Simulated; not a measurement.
Level of theory: DFT PBE, scalar-relativistic, plane waves, PAW. All cells share a 420 eV cutoff and Γ-centred k meshes spaced at most about 0.3 Å⁻¹ (about 0.25 or finer for metals, 2π included). No spin polarisation.

Each guess is relaxed in cell and atoms at zero pressure, on a coarse mesh first where it starts far from rest and then on a converged one. The steps can't lower the symmetry of the start, but it can rise. Energies are static (0 K, no zero-point motion).

Two unrelaxed guesses for BeTe3:

A.

```yaml
crystal:
  lattice:
    - [4.70116, 0.00000, 0.00000]
    - [0.00000, 4.70116, 0.00000]
    - [0.00000, 0.00000, 4.70116]
  atoms:
    - { symbol: Be, position: [0.00000, 0.00000, 0.00000] }
    - { symbol: Te, position: [0.50000, 0.50000, 0.00000] }
    - { symbol: Te, position: [0.50000, 0.00000, 0.50000] }
    - { symbol: Te, position: [0.00000, 0.50000, 0.50000] }
```

B.

```yaml
crystal:
  lattice:
    - [5.91378, 0.00000, 0.00000]
    - [-2.95689, 5.12149, 0.00000]
    - [0.00000, 0.00000, 3.60415]
  atoms:
    - { symbol: Be, position: [0.00000, 0.00000, 0.50000] }
    - { symbol: Te, position: [0.33333, 0.66667, 0.50000] }
    - { symbol: Te, position: [0.66667, 0.33333, 0.50000] }
    - { symbol: Te, position: [0.00000, 0.00000, 0.00000] }
```

Question: Do they relax into the same structure? If not, which is lower?

Answer: No. B ends lower, by 0.31 eV/atom. A: Pm-3m at 26.0 Å³/atom → Pm-3m (Cu3Au (L1_2) type) at 25.3 Å³/atom; B: P6/mmm at 27.3 Å³/atom → P6/mmm at 28.7 Å³/atom. Counting Te atoms around Be (those within 1.25 times the shortest such distance or 1.15 times the sum of covalent radii; the shortest distance is added where it is long for a bond), the end of A has Be 12 from 3.3 Å and the end of B has Be 2. End of A. Conventional cell: a = 4.660 Å. Be has 12 Te at 3.29 Å (long contacts); around Te lie 4 Be at 3.29 Å and 8 Te at 3.29 Å. End of B. Conventional cell: a = 5.321 Å, c = 4.686 Å. Be is surrounded by 2 Te at 2.34 Å and 6 Te at 3.07 Å; Te on a site of symmetry -6m2 is surrounded by 3 Te at 3.07 Å and 3 Be at 3.07 Å; Te on a site of symmetry 6/mmm has 2 Be at 2.34 Å.

Ends held by symmetry can be saddle points. Neither end is the lowest form computed: that has space group P-6m2 (No. 187) and lies 0.31 eV/atom below the better end. Even the lowest of the cells shown lies +0.50 eV/atom against the elements. Weakly bound directions are ill-defined at this level, which has no dispersion term (P6/mmm), and this can change margins and order among such cells. These runs have no spin–orbit coupling, which can matter for Te. Some structure types and database cells were kept out of the candidates from the start, so a known form may be missing.
